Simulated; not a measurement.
Input and output of a relaxation of cell and atoms on GaBSb2, ordered on the zincblende lattice (Cm) with 8 atoms a cell (a plane-wave code, r2SCAN). The starting cell comes from a relaxation with PBE.

```yaml
crystal:
  lattice:
    - [6.6694125579, -2.0131170709, 0.0218420133]
    - [6.6694125579, 2.0131170709, 0.0218420133]
    - [-1.1901555404, 0.0, 7.0102209911]
  atoms:
    - { symbol: B, position: [-0.0033203993, -0.0033203993, -0.0181166736] }
    - { symbol: Ga, position: [0.5035989562, 0.5035989562, 0.5040300201] }
    - { symbol: B, position: [0.2547834918, 0.2547834918, 0.7649923793] }
    - { symbol: Ga, position: [0.7461510489, 0.7461510489, 0.2435489689] }
    - { symbol: Sb, position: [0.5457329773, 0.5457329773, 0.1501190913] }
    - { symbol: Sb, position: [0.078526514, 0.078526514, 0.7180842455] }
    - { symbol: Sb, position: [0.8208294707, 0.8208294707, 0.9172385938] }
    - { symbol: Sb, position: [0.3036979404, 0.3036979404, 0.4701033747] }
kpoints:
  mp_grid: { grid: [6, 6, 4] }
hamiltonian:
  xc: r2scan
scf:
  occupations: { method: fermi_dirac, width: 0.02 }
relax:
  f_tol: 0.005
  cell: {}
```

In the abridged output below, numbers in square brackets stand for lines, or ends of lines, that were taken out.
```
Pseudopotential: B, paw, valence charge 3, recommended cutoff 500 eV (meta_gga)
Pseudopotential: Ga, paw, valence charge 13, recommended cutoff 500 eV (meta_gga)
Pseudopotential: Sb, paw, valence charge 15, recommended cutoff 500 eV (meta_gga)
Functional definition: r2SCAN
Crystal: 8 atoms, lattice volume = 188.347 Å³
Basis set: ecut = 500 eV, 4797 PW (Γ)
[1]
Symmetry: 2 space group operations
Space group: Cm (ITA 8)
k-points: 47 of 144 (time reversal used)
preconditioner: auto → Resta (q_TF=auto, 2.421 Å⁻¹)  ε∞=3.3  [insulator: Δε(μ)=0.248 eV  σ=0.020 eV  ℏωp=19.5 eV]
relax step 1: F+E_penalty+E_count = -33888.90200750 eV  max|allowed force component| = 1.653e-1 eV/Å  Δτ_max = 0.0000 Å  P = -1.678 GPa  Ω = 188.347 Å³
--- Relaxed structure (5 steps of the walk, 5 accepted, 1 SCFs on fresh bases) ---
[2]
```

Q: Give the withheld lines. They hold the relaxed structure, the band count.

A:
```
[1]
Bands: 56, of which v1, the nominal top of the filled ones, is band 46 counted from 1 (45 counted from 0)
[2]
  F+E_penalty+E_count = -33888.93113576 eV   max|allowed force component| = 2.034e-3 eV/Å
  cell:  # Å, volume = 183.9239 Å³
    - [6.622436, -1.998683, 0.019647]
    - [6.622436, 1.998683, 0.019647]
    - [-1.183864, 0.000000, 6.944273]
  atoms:
    - { symbol: B, position: [-0.003154, -0.003154, -0.017232] }
    - { symbol: Ga, position: [0.503328, 0.503328, 0.504155] }
    - { symbol: B, position: [0.254543, 0.254543, 0.764124] }
    - { symbol: Ga, position: [0.746299, 0.746299, 0.243721] }
    - { symbol: Sb, position: [0.546625, 0.546625, 0.152351] }
    - { symbol: Sb, position: [0.077753, 0.077753, 0.716388] }
    - { symbol: Sb, position: [0.820491, 0.820491, 0.918312] }
    - { symbol: Sb, position: [0.304115, 0.304115, 0.468180] }
```
Only the leading digits can be foreseen; the rest is this run's record.

The walk took 5 steps and changed the volume by -2.3 %. The last SCF, on a fresh basis, lies 3.6 meV an atom below the first. At the end: the symmetry is Cm (No. 8, monoclinic); conventional cell a = 13.245 Å, b = 3.997 Å, c = 7.044 Å, β = 99.5°, 22.99 Å³ an atom. B has 4 Sb at 2.30–2.37 Å; Ga has 4 Sb at 2.59–2.63 Å; B has 4 Sb at 2.29–2.37 Å; Ga has 4 Sb at 2.58–2.64 Å; Sb has 2 B at 2.37 Å and 2 Ga at 2.62–2.63 Å; Sb has 2 B at 2.31 Å and 2 Ga at 2.59 Å; Sb has 3 B at 2.30–2.37 Å and 1 Ga at 2.64 Å; Sb has 1 B at 2.29 Å and 3 Ga at 2.58–2.61 Å.

Command: `dft run input.yaml --threads 4 --pin off --max-ram 6451MiB --backend cpu --events-out ev --progress --plain --runs-dir out`. It took 4.2 min on 4 threads of Intel(R) Xeon(R) Processor @ 2.50GHz (Skylake/Cascade Lake), with other jobs on the host, load about 0.9 per core; peak host memory 1.4 GiB.

The calculation is spin-unpolarised, and the structure need not be a phase that has been made.
